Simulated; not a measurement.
This script drives the program through its Python package.

`ti3ga.py`:
```python
"""Enthalpies of two structures of Ti3Ga under pressure."""

import warnings

import dft as az
import numpy as np


def reo3(A, B, a):
    return (
        az.Lattice.cubic(a)
        .space_group(221)
        .atom(A, (0, 0, 0))
        .atom(B, (0.5, 0, 0))
    )


def fe3al(A, B, a):
    return (
        az.Lattice.fcc(a)
        .space_group(225)
        .atom(A, (0, 0, 0))
        .atom(B, (0.5, 0.5, 0.5))
        .atom(B, (0.25, 0.25, 0.25))
        .primitive()
    )


def solve(name, crystal, pressure=0.0):
    calc = crystal.calculation()
    calc = calc.basis(530).functional(az.Functional.R2SCAN)
    calc = calc.kpoints(spacing=0.27).occupations("gaussian", width=0.1)
    calc = calc.relax(force_tolerance=0.02, max_steps=40, cell=True, pressure=pressure)
    return calc.run(threads=1)


def volume_per_atom(outcome):
    return abs(np.linalg.det(outcome.lattice.cell_ang)) / len(outcome.lattice.sites)

warnings.simplefilter("ignore", az.DeckWarning)

phases = {}
phases["ReO3"] = reo3("Ga", "Ti", 4.4)
phases["Fe3Al"] = fe3al("Ga", "Ti", 6.4)

# H = E + PV, with 1 eV per cubic angstrom equal to 160.2 GPa
pressures = [0, 5, 10, 20]
enthalpy, volume = {name: [] for name in phases}, {name: [] for name in phases}
for p in pressures:
    for name, crystal in phases.items():
        o = solve(name, crystal, pressure=p)
        volume[name].append(volume_per_atom(o))
        enthalpy[name].append(o.report["energy_sigma0_ev"] / len(o.lattice.sites) + p * volume[name][-1] / 160.21766)
gap = np.array(enthalpy["Fe3Al"]) - np.array(enthalpy["ReO3"])
rows = [(p, va, vb, 1000 * d) for p, va, vb, d in zip(pressures, volume["ReO3"], volume["Fe3Al"], gap)]
print("   P (GPa)  V ReO3 (A^3/atom)  V Fe3Al (A^3/atom)  H(Fe3Al) - H(ReO3) (meV/atom)")
for row in rows:
    print(f"{row[0]:10d}  {row[1]:17.3f}  {row[2]:18.3f}  {row[3]:+29.1f}")
crossings = [p0 - g0 * (p1 - p0) / (g1 - g0) for p0, p1, g0, g1 in zip(pressures, pressures[1:], gap, gap[1:]) if g0 * g1 < 0]
print("crossing near", [round(float(p), 1) for p in crossings], "GPa") if crossings else print("no crossing in this range")
```

It is started by `python ti3ga.py`. How long does it take on 1 thread of Arm Neoverse V2, with other jobs on the host, and how much memory does it need?

It took about 5.1 min, with a peak of 0.76 GiB, for 8 runs of the engine.

```console
$ python ti3ga.py
   P (GPa)  V ReO3 (A^3/atom)  V Fe3Al (A^3/atom)  H(Fe3Al) - H(ReO3) (meV/atom)
         0             27.765              16.143                        -1639.8
         5             25.820              15.539                        -1980.3
        10             24.381              15.029                        -2286.3
        20             22.299              14.193                        -2828.3
no crossing in this range
```

No spin polarisation was allowed. At a fixed pressure a relaxation lowers the enthalpy F + PV, while F alone can rise. Only these two structures are compared, at zero temperature and with their symmetry kept; either may be hypothetical, and another phase may be lower than both. Differences under about 40 meV an atom lie within the error of mesh and functional. The cells are prototypes set up for this calculation and needn't exist.
